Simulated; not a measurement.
Method: DFT PBE, scalar-relativistic, plane waves, PAW, and for the lanthanide a 4f-in-core norm-conserving potential. Settings: cutoff 690 eV, Γ-centred meshes spaced at most about 0.3 Å⁻¹, and about 0.25 Å⁻¹ or finer for metals (2π included), Gaussian smearing. No spin polarisation.

Energies over the elements count from the elements' standard structures at the same level, with no fitted energy shifts.

These are static total energies at zero pressure. Larger cells and other orderings weren't all tried, so the list isn't exhaustive. Spin–orbit coupling, which can matter for Te, is left out. The reference form of Te is held partly by dispersion forces, which this level lacks.

A search for Ba₂Ho₃Te gave 6 distinct relaxed structures. Coordination counts Ba or Ho atoms around Te (for each partner element, those within 1.25 times its shortest distance or 1.15 times the sum of covalent radii, where it is the nearest in units of that sum or under 1.3). Cells relaxed within their symmetry can be saddle points.

**Question.** What is the best candidate for Ba₂Ho₃Te?

**Answer.** The one with space group P-3m1 (No. 164), reached from: Li3PrSb2 type (P-3m1). It has a = 5.523 Å, c = 9.858 Å, 43.4 Å³/atom, no gap on the mesh. Ba has 3 Te at 3.61 Å, 1 Ho at 3.85 Å, 3 Ho at 4.12 Å, 3 Ho at 4.54 Å and 3 Ba at 4.66 Å; Ho on a site of symmetry 3m has 6 Ho at 3.25–3.42 Å, 1 Ba at 3.85 Å and 3 Ba at 4.12 Å; Ho on a site of symmetry -3m has 6 Ho at 3.25 Å and 6 Ba at 4.54 Å; around Te lie 6 Ba at 3.61 Å. Its energy over the elements is −0.24 eV/atom. It lies below the elements, which doesn't yet make it stable against other compounds or structures. An observed structure of this formula, if there is one, may be missing.

```cif
data_structure
_symmetry_space_group_name_H-M 'P-3m1'
_symmetry_Int_Tables_number 164
_cell_length_a 5.5228
_cell_length_b 5.5228
_cell_length_c 9.8579
_cell_angle_alpha 90.000
_cell_angle_beta 90.000
_cell_angle_gamma 120.000
_cell_volume 260.40
loop_
_atom_site_label
_atom_site_type_symbol
_atom_site_symmetry_multiplicity
_atom_site_Wyckoff_symbol
_atom_site_fract_x
_atom_site_fract_y
_atom_site_fract_z
_atom_site_occupancy
Ba1 Ba 2 d 0.66667 0.33333 0.82757 1
Ho1 Ho 2 d 0.66667 0.33333 0.43697 1
Ho2 Ho 1 b 0.00000 0.00000 0.50000 1
Te1 Te 1 a 0.00000 0.00000 0.00000 1
```

**Question.** How much higher is the P6mm structure with 36.2 Å³/atom and coordination Te 8 (reached from: random cell)?

**Answer.** 156 meV/atom. It has no gap on its mesh.

**Question.** How much higher is the Pmm2 structure with 37.6 Å³/atom and coordination Te 9 (reached from: Nd2In3Cu type (Pmm2))?

**Answer.** 115 meV/atom. It has no gap on its mesh.

Some candidate types were left out of the draw beforehand, so a known form may be missing.

The lanthanide is trivalent by construction, without f bands, f moments or other valences. The reference runs of the other elements, and any phases without the lanthanide, used 420 eV, which shifts energies against them by under 10 meV/atom. The lanthanide's reference is the lowest of its hcp, dhcp and fcc cells.
